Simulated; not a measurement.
Al₄Sb₃P, ordered on the wurtzite lattice (P3m1) with 8 atoms a cell, relaxed with r2SCAN. Space group P3m1 (No. 156), trigonal; a = 4.233 Å, c = 13.964 Å in the conventional setting, 27.09 Å³ an atom. P is surrounded by 4 Al at 2.39–2.53 Å; Sb is surrounded by 4 Al at 2.63–2.67 Å; Sb is surrounded by 4 Al at 2.63–2.68 Å; Al is surrounded by 1 P at 2.39 Å and 3 Sb at 2.63 Å; Al is surrounded by 4 Sb at 2.63–2.67 Å; Al is surrounded by 3 P at 2.53 Å and 1 Sb at 2.68 Å.

```yaml
crystal:
  lattice:
    - [4.23300, 0.00000, 0.00000]
    - [-2.11650, 3.66588, 0.00000]
    - [0.00000, 0.00000, 13.96412]
  atoms:
    - { symbol: P, position: [0.66667, 0.33333, 0.00042] }
    - { symbol: Sb, position: [0.66667, 0.33333, 0.49912] }
    - { symbol: Sb, position: [0.33333, 0.66667, 0.75902] }
    - { symbol: Sb, position: [0.33333, 0.66667, 0.23888] }
    - { symbol: Al, position: [0.66667, 0.33333, 0.82940] }
    - { symbol: Al, position: [0.66667, 0.33333, 0.30789] }
    - { symbol: Al, position: [0.33333, 0.66667, 0.56800] }
    - { symbol: Al, position: [0.33333, 0.66667, 0.04728] }
```

The questions ask for values computed with an electronic-structure code on this geometry. The calculation is spin-unpolarised, and the structure need not be a phase that has been made.

Given (12×12×2 mesh): PBE gives a direct gap of 0.20 eV at Γ.

(1) What does HSE06 give for the gap (6×6×2 mesh)?

(2) Estimate the gap with PBE0 on 6×6×2.

(3) Roughly how does the cost of the HSE06 run (6×6×2) compare with r2SCAN's (12×12×2)?

Results:

(1) With HSE06 the gap is 0.79 eV and direct, at Γ. The gap differs by +0.59 eV from PBE's.

(2) With PBE0 the gap is 1.42 eV and direct, at Γ. The gap differs by +1.22 eV from PBE's.

(3) About 10 times as much (13 core-minutes against 80 core-seconds, on 4 threads of Arm Neoverse V1, with other jobs on the host).

No spin-orbit coupling is included; it can move band edges with weight on the heavy atoms by tenths of an eV.

The meshes of the hybrids are coarse, so their gaps aren't converged to the digits shown.
